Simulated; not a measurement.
# AlInAs2: a single-point run

Wanted: a converged single-point run for AlInAs2, and a check of what comes out. The structure is shown as the input types it. The cell is built on a prototype (ordering on zincblende) and needn't be the phase found in nature.

Computed with an electronic-structure code (density functional or hybrid calculation with the settings of its input, plane waves (as first typed), unless a step's input says otherwise).

3 further runs of the same task are left out: 3 that didn't finish.

**1. The structure to begin with**

It takes space group P-4m2 (No. 115, tetragonal). Conventional cell: a = 4.161 Å, b = 4.161 Å, c = 5.889 Å, α = 90.00°, β = 90.00°, γ = 90.00°. Al (site symmetry -4m2) has 4 As at 2.48 Å as nearest neighbours. As (site symmetry 2mm) is surrounded by 2 Al at 2.48 Å and 2 In at 2.62 Å. In (site symmetry -4m2) has 4 As at 2.62 Å as nearest neighbours.

Structure file:

```
Al As In
1.0
     4.16079    0.00000    0.00000
     0.00000    4.16079    0.00000
     0.00000    0.00000    5.88934
Al As In
1 2 1
Direct
  0.00000 0.00000 0.00000
  0.00000 0.50000 0.22853
  0.50000 0.00000 0.77147
  0.50000 0.50000 0.50000
```

**2. The calculation**

Contents of input.yaml:

```yaml
crystal:
  lattice:
    - [4.1607941837, 0.0, 0.0]
    - [0.0, 4.1607941837, 0.0]
    - [0.0, 0.0, 5.8893366355]
  atoms:
    - { symbol: Al, position: [0.0, 0.0, 0.0] }
    - { symbol: As, position: [0.0, 0.5, 0.2285316919] }
    - { symbol: In, position: [0.5, 0.5, 0.5] }
    - { symbol: As, position: [0.5, 0.0, 0.7714683081] }
kpoints:
  mp_grid: { grid: [4, 4, 4] }
hamiltonian:
  xc: pbesol
scf:
  occupations: { method: fixed }
  n_extra_bands: 5
  convergence: { dr2_threshold: 1.0 }
  max_iter: 99
output:
  forces: true
  stress: true
  eigenvalues: true
```

On the command line:

```console
$ dft run input.yaml --threads 4 --pin off --max-ram 3686MiB --backend cpu --events-out ev --progress --plain --runs-dir out
```

**Question.** How will this run end, and is anything wrong with its input?

This run ends as converged, with warnings (force scf threshold loose, stress scf threshold loose, unresolved pair at count). Its log warns: «scf.convergence.dr2_threshold = 1e0 eV is looser than this run's default, which is 1e-7 eV or tighter. The error in the forces grows as the threshold's square root ...»

The threshold asked is loose, but the program put off the close and ended at dr2 = 3.0e-7, so little accuracy was lost here.

To check: delete scf.convergence.dr2_threshold (the default then holds).

Timing: of two timed runs behind this (inputs of 4 atoms), the shorter took 0.81 s of wall time and the longer 0.96 s, on 4 threads (processor not recorded). Of these: PBEsol single point, 0.96 s. The program was a development build.
